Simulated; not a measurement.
CSnClCl (chair-type functionalised monolayer) was relaxed with 4 functionals in a PAW code, cell and atoms free, the symmetry of the start kept (meshes: PBE 12×12×1, r2SCAN 12×12×1, PBEsol 12×12×1, LDA 12×12×1). The calculation is spin-unpolarised, and the structure need not be a phase that has been made.

The PBE result:
```xyz
4
Lattice="3.7060 0.0000 0.0000 -1.8530 3.2095 0.0000 0.0000 0.0000 33.2521" Properties=species:S:1:pos:R:3 pbc="T T F"
C     0.0000    2.1397   10.3170
Sn    1.8530    1.0698    9.6508
Cl    0.0000    2.1397   12.1377
Cl    1.8530    1.0698    7.3177
```
Two periodic directions, a and b.

In-plane lattice: a = 3.706 Å, b = 3.706 Å, γ = 120.0°; thickness between the outer nuclei 4.82 Å. Around C lie 1 Cl at 1.82 Å and 3 Sn at 2.24 Å; around Sn lie 3 C at 2.24 Å and 1 Cl at 2.33 Å; around Cl lie 1 C at 1.82 Å; around Cl lie 1 Sn at 2.33 Å.

Question: Order the functionals by the relaxed area, smallest first.
A. PBE
B. LDA
C. r2SCAN
D. PBEsol

Answer: B (2.80 Å²/atom), D (2.87 Å²/atom), C (2.90 Å²/atom), A (2.97 Å²/atom).

Question: What lattice does r2SCAN give?

Answer: a = 3.661 Å; the area differs by -2.4 % from PBE's. Around C lie 1 Cl at 1.82 Å and 3 Sn at 2.21 Å; around Sn lie 3 C at 2.21 Å and 1 Cl at 2.31 Å; around Cl lie 1 C at 1.82 Å (further sites aren't listed).

Question: What lattice does PBEsol give?

Answer: a = 3.644 Å; the area differs by -3.3 % from PBE's. C has 1 Cl at 1.81 Å and 3 Sn at 2.21 Å; Sn has 3 C at 2.21 Å and 1 Cl at 2.31 Å; Cl has 1 C at 1.81 Å (further sites aren't listed).

Question: Held at the r2SCAN cell, what mean stress do LDA and PBE find, and does its sign point to their own minimum?

Answer: Yes. LDA -1.90 N/m, and its relaxed area is -3.6 % from r2SCAN's; PBE +1.31 N/m, and its relaxed area is +2.5 % from r2SCAN's. Compression counts positive, so a positive stress asks for a larger cell.

Wall time of the runs with 4 atoms in the input: LDA single point, 10 s; PBE band structure, 15 s; LDA relaxation, 39 s; PBEsol relaxation, 39 s; PBE relaxation, 52 s; r2SCAN relaxation, 74 s. They ran on 4 threads of Arm Neoverse N1. Launch command: `dft run input.yaml --threads 4 --pin off --max-ram 5529MiB --backend cpu --events-out ev --progress --plain --runs-dir out`. Each time covers all that its run computed. The hosts were shared, and the program was a development build.
